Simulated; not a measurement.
Structure: Sc₃AlN₄ as one 8-atom ordering (Imm2) on the wurtzite lattice (no longer in that coordination), at its r2SCAN minimum. The symmetry is Imm2 (No. 44, orthorhombic); conventional cell a = 3.580 Å, b = 8.857 Å, c = 6.318 Å, 12.52 Å³ an atom. Around Al lie 5 N at 1.94–2.21 Å; around Sc lie 5 N at 2.08–2.26 Å; around N lie 4 Sc at 2.08–2.22 Å and 1 Al at 2.21 Å; around N lie 1 Al at 1.94 Å and 4 Sc at 2.12–2.26 Å; around Sc lie 5 N at 2.12–2.26 Å; around N lie 2 Al at 2.04 Å and 3 Sc at 2.18–2.26 Å.

```yaml
crystal:
  lattice:
    - [5.39245, -1.79002, -0.71584]
    - [5.39245, 1.79002, -0.71584]
    - [-2.95999, 0.00000, 5.58146]
  atoms:
    - { symbol: Al, position: [0.03123, 0.03123, 0.37143] }
    - { symbol: Sc, position: [0.28577, 0.28577, 0.95154] }
    - { symbol: N, position: [0.78180, 0.78180, 0.11638] }
    - { symbol: N, position: [0.03126, 0.03126, 0.67798] }
    - { symbol: Sc, position: [0.53125, 0.53125, 0.85857] }
    - { symbol: Sc, position: [0.77672, 0.77672, 0.44250] }
    - { symbol: N, position: [0.28072, 0.28072, 0.61529] }
    - { symbol: N, position: [0.53125, 0.53125, 0.21631] }
```

The questions ask for values computed with a plane-wave code on this geometry. The cell comes from a prototype generator: it can be a known phase or a hypothetical one. Spin polarisation is off.

Given (8×8×8 mesh): With PBE the valence top lies at Γ and the conduction bottom at X–F₀ (0.80 of the way from X), 0.89 eV higher; the smallest vertical gap, at X–F₀ (0.80 of the way from X), is 1.90 eV.

(1) How does the gap change from PBE to r2SCAN (8×8×8)?

(2) What does HSE06 give for the gap (4×4×4 mesh)?

(3) What does PBE0 give for the gap (4×4×4 mesh)?

Answers

(1) The r2SCAN gap is indirect, 1.27 eV (Γ to k = (0.331, -1/3, 0.003)), below the direct gap of 2.31 eV at k = (0.331, -1/3, 0.003). The gap differs by +0.38 eV from PBE's.

(2) With HSE06 the valence top lies at Γ and the conduction bottom at k = (0.331, -1/3, 0.003), 2.01 eV higher; the smallest vertical gap, at Γ, is 3.13 eV. The gap differs by +1.12 eV from PBE's.

(3) With PBE0 the valence top lies at Γ and the conduction bottom at X–F₀ (0.80 of the way from X), 2.70 eV higher; the smallest vertical gap, at Γ, is 3.82 eV. The gap differs by +1.81 eV from PBE's.

Where an edge lies off the special points, it is a point of the mesh or the k point where a search put PBE's edge or least direct gap, reused for the other functionals, whose own edges may lie a little apart.

Coordinates of k points refer to the reciprocal vectors of the primitive cell of the runs.

The meshes of the hybrids are coarse, so their gaps aren't converged to the digits shown.

Wall times with 8 atoms in the input: PBE band structure, 18 s; r2SCAN single point, 34 s; r2SCAN relaxation, 2 min; HSE06 single point, 2.4 min; PBE0 single point, 2.5 min; PBE relaxation, 3.4 min. They ran on 4 threads of Arm Neoverse V1. Launch command: `dft run input.yaml --threads 4 --pin off --max-ram 6451MiB --backend cpu --events-out ev --progress --plain --runs-dir out`. Each time covers all that its run computed. The hosts were shared with other jobs. The program was a development build.
